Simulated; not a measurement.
Method: DFT PBE, scalar-relativistic, plane waves, PAW. All cells share a 420 eV cutoff and Γ-centred k meshes spaced at most about 0.3 Å⁻¹ (about 0.25 or finer for metals, 2π included). No spin polarisation.

Temperature and zero-point effects are left out.

Two forms of Sn₄P were relaxed alike.

A.

```
CELL_PARAMETERS angstrom
4.20307 0.00000 0.00000
-2.10154 3.63997 0.00000
0.00000 0.00000 18.27513
ATOMIC_POSITIONS crystal
Sn 0.33333 0.66667 0.12754
Sn 0.66667 0.33333 0.87245
Sn 0.33333 0.66667 0.75521
Sn 0.00000 0.00000 0.65635
Sn 0.33333 0.66667 0.44451
Sn 0.66667 0.33333 0.55549
Sn 0.66667 0.33333 0.24479
Sn 0.00000 0.00000 0.34365
P 0.00000 0.00000 0.05967
P 0.00000 0.00000 0.94033
```

B.

```
CELL_PARAMETERS angstrom
-2.24052 2.24052 6.97930
2.24052 -2.24052 6.97930
2.24052 2.24052 -6.97930
ATOMIC_POSITIONS crystal
Sn 0.63663 0.13663 0.50000
Sn 0.13663 0.63663 0.50000
Sn 0.36337 0.86337 0.50000
Sn 0.86337 0.36337 0.50000
P 0.50000 0.50000 0.00000
```

Question: Which would you expect to be lower, and how large is the difference?

Answer: A is lower, by 135 meV/atom. A has space group P-3m1 (No. 164), 28.0 Å³/atom and no gap on its mesh; B has space group I4/mmm (No. 139), 28.0 Å³/atom and no gap. Counting Sn atoms around P (those within 1.25 times the shortest such distance or 1.15 times the sum of covalent radii, 1.27 where that leaves under three; the shortest distance is added where it exceeds 1.18 times the sum of covalent radii), A has P 3 and B has P 8 from 2.9 Å. A holds P–P pairs (shortest 2.18 Å); in B the shortest P–P distance is 4.48 Å. Even the lower one lies +0.06 eV/atom against the reference forms of the elements (uncorrected), so neither is stable at this level. In A, Sn on its first site has 3 P at 2.73 Å and 3 Sn at 3.24 Å; Sn on its second site has 3 Sn at 3.03 Å and 3 Sn at 3.24 Å; P is surrounded by 1 P at 2.18 Å and 3 Sn at 2.73 Å; 2 more sites not described. In B, Sn has 2 P at 2.94 Å and 5 Sn at 3.16–3.17 Å; P has 8 Sn at 2.94 Å. Both come from invented guesses. The lowest form computed isn't among them: it has space group P-3m1 (No. 164), 27.0 Å³/atom and lies 12 meV/atom below the best shown.

Cells relaxed within their symmetry can be saddle points. Some candidate types were left out of the draw beforehand, so a known form may be missing.
